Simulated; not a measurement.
# LaS: energy above given cell and pressure against volume ratio

Results calculated with an electronic-structure code, not measured. Plane-wave density functional theory, PAW datasets, Gaussian smearing 0.05 eV: equation of state, the given zero-pressure cell scaled in volume with shape and atoms relaxed.

The cell before it is scaled or strained (space group Fm-3m, No. 225):
```
cell vectors (Å)
   0.0000     2.9335     2.9335
   2.9335     0.0000     2.9335
   2.9335     2.9335     0.0000
atoms (fractions of the cell vectors)
La  0.50000  0.50000  0.50000
S   0.00000  0.00000  0.00000
```

Settings of every row: functional r2SCAN; exact exchange fraction 0; fraction rule fixed; exchange screening 0 Å⁻¹; dispersion D3(BJ)-ATM; spin treatment none; moment partition spheres; spin axis none; wave cutoff 500 eV; k mesh 8x8x8.

Atom hubbard u: 0 on all atoms.

Limits: no spin-orbit coupling, which matters for these elements.

| row | volume ratio | V (Å³/atom) | energy above given cell (meV per atom) | pressure (GPa) |
| --- | --- | --- | --- | --- |
| 1 | 0.96 | 24.234 | 11.77 | 3.88 |
| 2 | 0.98 | 24.739 | 2.83 | 1.84 |
| 3 | 1 | 25.244 | 0 | 0 |
| 4 | 1.02 | 25.749 | 2.65 | -1.65 |
| 5 | 1.04 | 26.254 | ? | ? |

Question: what energy above given cell and pressure should row 5 give?

Worked fit of energy above given cell. Take u = (V_r/V)^(2/3) − 1 with V_r = 24.992 Å³ an atom, which is twice the finite (Eulerian) strain; such expansions in the strain, on which the Birch-Murnaghan equation of state is built, carry the rest volume and the bulk modulus. The shown rows have u = 0.02075, 0.00681, -0.00667, -0.0197. Least squares give energy above given cell = 0.689 + 208.89 × u + 15664.5 × u² meV per atom; a straight line predicts inner rows, each left out in turn, worse (root mean square 4.1 against 0.017 meV per atom). The rows lie off it by 0.00, -0.01, 0.01, 0.00. Its lowest point lies at u = -0.0067, or V = 25.24 Å³ an atom, and the curvature there gives the bulk modulus with shape and atoms relaxed, B = (4/9)(1 + u)² E″(u)/V = 87.2 GPa. The withheld row has u = -0.03231, so the fit gives 0.689 + 208.89 × (-0.03231) + 15664.5 × (-0.03231)² = 10.29 meV per atom.

The calculation gave 10.22 meV per atom. The fit lies 0.07 meV per atom (0.59 % of the column's range) above it; its largest miss of a shown row is 0.01 meV per atom. This row lies beyond the range of the fit.

Worked fit of pressure. Take u = (V_r/V)^(2/3) − 1 with V_r = 24.992 Å³ an atom, which is twice the finite (Eulerian) strain; such expansions in the strain, on which the Birch-Murnaghan equation of state is built, carry the rest volume and the bulk modulus. The shown rows have u = 0.02075, 0.00681, -0.00667, -0.0197. Least squares give pressure = 0.894 + 136.34 × u + 365.3 × u² GPa; a straight line predicts inner rows, each left out in turn, worse (root mean square 0.095 against 0.0016 GPa). All shown rows lie on it to the printed digit. The pressure vanishes at u = -0.0067, or V = 25.24 Å³ an atom, and there the bulk modulus with shape and atoms relaxed is B = −V dP/dV = (2/3)(1 + u) dP/du = 87.1 GPa. The withheld row has u = -0.03231, so the fit gives 0.894 + 136.34 × (-0.03231) + 365.3 × (-0.03231)² = -3.13 GPa.

The calculation gave -3.12 GPa. The fit lies 0.01 GPa (0.14 % of the column's range) below it, one unit of the last digit. This row lies beyond the range of the fit.

Run times: 5 of the runs behind this (inputs of 2 atoms) took 1 to 1.1 s of wall time each (median 1 s), on 4 threads of Arm Neoverse V2. Launch command: `dft run input.yaml --threads 4 --pin off --max-ram 6144MiB --backend cpu --events-out ev --progress --plain --runs-dir out`. The hosts were shared, and the program was a development build.
